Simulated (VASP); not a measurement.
Runs of VASP 6.6.1 on BF. It takes space group P4_2/mmc (No. 131, tetragonal). Conventional cell: a = 2.912 Å, b = 2.912 Å, c = 5.165 Å, α = 90.00°, β = 90.00°, γ = 90.00°. B (site symmetry mmm) is surrounded by 4 F at 1.95 Å. Around F (site symmetry -4m2) lie 4 B at 1.95 Å. The cell was built by a generator and needn't be a form met in nature.

```tsv
task	level	potentials or basis	cell	k mesh	cutoff (eV)	smearing	grid for exact exchange (PRECFOCK)	screening parameter	exchange at q = 0	mesh quality	gap on the mesh (eV)	pressure (GPa)
single point	PBE	VASP PAW PBE potentials, release 64 (B, F)	as given	9 × 9 × 5	520	fermi-dirac 0.05 eV	-	-	-	not flagged	none	(b)
relaxation of cell and atoms	PBE	VASP PAW PBE potentials, release 64 (B, F)	relaxed	9 × 9 × 5	600	gaussian 0.05 eV	-	-	-	not flagged	0.35	0.1
single point	HSE06+MBD	VASP PAW PBE potentials, release 64 (B_s, F_s)	as given	5 × 5 × 3	400	tetrahedron	Fast	0.200000 1/A	-	coarse	1.04	-4.1
density of states	PBE0+TS	VASP PAW PBE potentials, release 64 (B, F)	as given	5 × 5 × 3	520	tetrahedron	Normal	-	truncated	coarse	1.69	(a)
```

Alike in all rows: no spin polarisation.

Task: Estimate the missing entries.

Result: (a) -3.9; (b) -1.7.

Caveats: some runs use coarse meshes; an odd mesh through Γ misses points on the zone boundary, where band edges often lie (some runs); the PAW data sets were made with another functional, which shifts forces and pressure a little (some runs).

A gap of «none» marks a metal or a gap under the smearing width.

Run times: 4 timed runs behind this (inputs of 4 atoms) took 12 s to 4.7 min of wall time each, on one MPI rank of Intel Xeon 6975P-C (Granite Rapids). Among them: PBE single point, 12 s; PBE cell relaxation, 94 s. Launch command of the longest: `mpirun -np 1 vasp_std > vasp.out`. This isn't a like-for-like benchmark. The hosts were shared with other jobs.
